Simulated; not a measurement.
Two free-standing sheets computed with a PAW code: MoSe2 (2H monolayer, relaxed with r2SCAN, a = 3.319 Å); WS2 (2H monolayer, relaxed with r2SCAN, a = 3.180 Å). These are one-electron levels of isolated sheets against the vacuum level; interface dipoles and quasiparticle corrections are left out. (Simulation; no magnetic order is allowed.)

| level | MoSe2 valence top (eV) | MoSe2 conduction bottom (eV) | WS2 valence top (eV) | WS2 conduction bottom (eV) |
| --- | --- | --- | --- | --- |
| PBE | -5.35 | -3.92 | -5.73 | -3.93 |
| r2SCAN | -5.57 | -4.04 | -5.92 | -4.01 |
| HSE06 | -5.75 | -3.88 | -6.14 | -3.85 |
| HSE06+SOC | -5.61 | -3.90 | -5.87 | -3.86 |
| PBE0 | -6.09 | -3.56 | -6.48 | -3.53 |

Work out the band offsets of the pair with HSE06+SOC.
Valence offset: -5.61 − (-5.87) = 0.26 eV, with MoSe2 on top. Conduction offset: |-3.90 − (-3.86)| = 0.04 eV, with MoSe2 lower.

Which type of alignment is that, and where do carriers collect?
Type I: both edges of MoSe2 lie inside the gap of WS2, so electrons and holes collect in MoSe2. One offset is under 0.1 eV, so the type isn't safe. The levels disagree: PBE type II, r2SCAN type I, HSE06 type I, HSE06+SOC type I, PBE0 type I.

What is the lattice mismatch?
(3.180 − 3.319)/3.319 = -4.2 %, so a stack forms a moiré pattern or strains both layers.

Do the edges of MoSe2 straddle the water redox levels at pH 0, −4.44 and −5.67 eV?
The conduction bottom, -3.90 eV, lies 0.54 eV above H⁺/H₂, and the valence top, -5.61 eV, 0.06 eV above O₂/H₂O: too close to call, since an edge lies within 0.15 eV of a redox level.

Only the levels marked +SOC include spin-orbit coupling.

The meshes of the hybrids are coarse, so their gaps aren't converged to the digits shown.

Cost: 14 timed runs behind this (inputs of 3 atoms) took 8.2 s to 6.7 min of wall time each (median 38 s), on 2 to 4 threads of AMD EPYC 7R13 (Zen 3) or Arm Neoverse N1, plus one NVIDIA H100 GPU for 5 of the runs. Among them: PBE band structure (2 runs), 8.2 to 11 s each on 2 to 4 threads; PBE0 single point (2 runs), 44 s to 1.8 min each on 2 to 4 threads, plus one NVIDIA H100 GPU for one of the runs. This isn't a like-for-like benchmark. The hosts were shared with other jobs. The program was a development build.
